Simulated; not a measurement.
## Polymorphs of Cd3Se2

All numbers below come from DFT PBE, scalar-relativistic, plane waves, PAW. All cells share a 420 eV cutoff and Γ-centred k meshes spaced at most about 0.3 Å⁻¹ (about 0.25 or finer for metals, 2π included). No spin polarisation.

Energies over the elements count from the elements' standard structures at the same level, with no fitted energy shifts.

These are static total energies at zero pressure. Larger cells and other orderings weren't all tried, so the list isn't exhaustive. Weakly bound directions are ill-defined at this level, which has no dispersion term (P-3m1 at 34.2 Å³/atom), and this can change margins and order among such cells. Kohn–Sham gaps at this level usually fall short of measured ones. The reference form of Se is held partly by dispersion forces, which this level lacks.

Invented guesses were relaxed alike, and ends that match in structure were merged. ΔE counts from the first row. Coordination counts Se atoms around Cd (those within 1.25 times the shortest such distance or 1.15 times the sum of covalent radii, 1.27 where that leaves under three; the shortest distance is added where it exceeds 1.18 times the sum of covalent radii; a slash parts the counts of unlike sites). The ends were matched against large subsets of the Crystallography Open Database and the Materials Project, so a missing match doesn't prove that a structure is unreported.

| # | reached from | type and space group | atoms | Å³/atom | coordination | ΔE (meV/atom) | gap on mesh (eV) | in databases |
| --- | --- | --- | --- | --- | --- | --- | --- | --- |
| 1 | Ti3C2 type (P6_3/mmc) | P6_3/mmc (No. 194) | 10 | 26.6 | Cd 3/6 | 0 | 0.10 | no match |
| 2 | Ti2Cu3 type (P4/nmm) | P4/nmm (No. 129) | 10 | 25.0 | Cd 1/5/6 | 17 | 0.00 | no match |
| 3 | a cell proposed by chemical analogy | P-3m1 (No. 164) | 5 | 26.9 | Cd 3/6 | 31 | 0.00 | no match |
| 4 | a cell proposed by chemical analogy | P3m1 (No. 156) | 5 | 29.8 | Cd 1/3/4 | 44 | 0.00 | no match |
| 5 | a cell proposed by chemical analogy | P-3m1 (No. 164) | 5 | 34.2 | Cd 4/6 from 4.1 Å | 88 | 0.27 | no match |
| 6 | B3Ru2 type (P6_3/mmc) | P6_3/mmc (No. 194) | 10 | 25.2 | Cd 3/6 | 167 | 0.00 | no match |

The lowest: Space group P6_3/mmc (No. 194), hexagonal, a = 4.079 Å, c = 18.433 Å. Cd on a site of symmetry 3m is surrounded by 1 Cd at 2.71 Å and 3 Se at 2.85 Å; around Cd on a site of symmetry -3m lie 6 Se at 2.88 Å; Se is surrounded by 6 Cd at 2.85–2.88 Å. Its energy over the elements is −0.387 eV/atom. A negative formation energy is needed for stability but isn't enough: competing phases decide. An observed structure of this formula, if there is one, may be missing.

```xyz
10
Lattice="4.0789 0.0000 0.0000 -2.0395 3.5324 0.0000 0.0000 0.0000 18.4331" Properties=species:S:1:pos:R:3 pbc="T T T"
Cd    0.0000    2.3550   15.1801
Cd    2.0395    1.1775    5.9636
Cd    2.0395    1.1775    3.2530
Cd    0.0000    2.3550   12.4696
Cd    0.0000    0.0000    0.0000
Cd    0.0000    0.0000    9.2166
Se    2.0395    1.1775   16.7786
Se    0.0000    2.3550    7.5620
Se    2.0395    1.1775   10.8711
Se    0.0000    2.3550    1.6546
```

The second: Space group P4/nmm (No. 129), tetragonal, a = 4.007 Å, c = 15.598 Å. Around Cd on its first site lie 1 Se at 2.78 Å and 4 Cd at 2.99 Å; Cd on its second site has 5 Se at 2.81–2.85 Å; around Cd on its third site lie 5 Se at 2.83–2.91 Å and 1 Se at 3.09 Å; Se on its first site has 6 Cd at 2.81–2.91 Å; 1 more site not described. Counting Se atoms around Cd, the first has Cd 3/6 and the second has Cd 1/5/6. Cells relaxed within their symmetry can be saddle points.

```cif
data_structure
_symmetry_space_group_name_H-M 'P 1'
_symmetry_Int_Tables_number 1
_cell_length_a 4.0070
_cell_length_b 4.0070
_cell_length_c 15.5977
_cell_angle_alpha 90.000
_cell_angle_beta 90.000
_cell_angle_gamma 90.000
_cell_volume 250.43
loop_
_atom_site_label
_atom_site_type_symbol
_atom_site_fract_x
_atom_site_fract_y
_atom_site_fract_z
_atom_site_occupancy
Cd1 Cd 0.50000 0.00000 0.96953 1
Cd2 Cd 0.50000 0.00000 0.22596 1
Cd3 Cd 0.50000 0.00000 0.59306 1
Cd4 Cd 0.00000 0.50000 0.77404 1
Cd5 Cd 0.00000 0.50000 0.03047 1
Cd6 Cd 0.00000 0.50000 0.40694 1
Se1 Se 0.50000 0.00000 0.40618 1
Se2 Se 0.50000 0.00000 0.79139 1
Se3 Se 0.00000 0.50000 0.59382 1
Se4 Se 0.00000 0.50000 0.20861 1
```

Some types were kept out of the candidates beforehand, so the set may lack a known form.
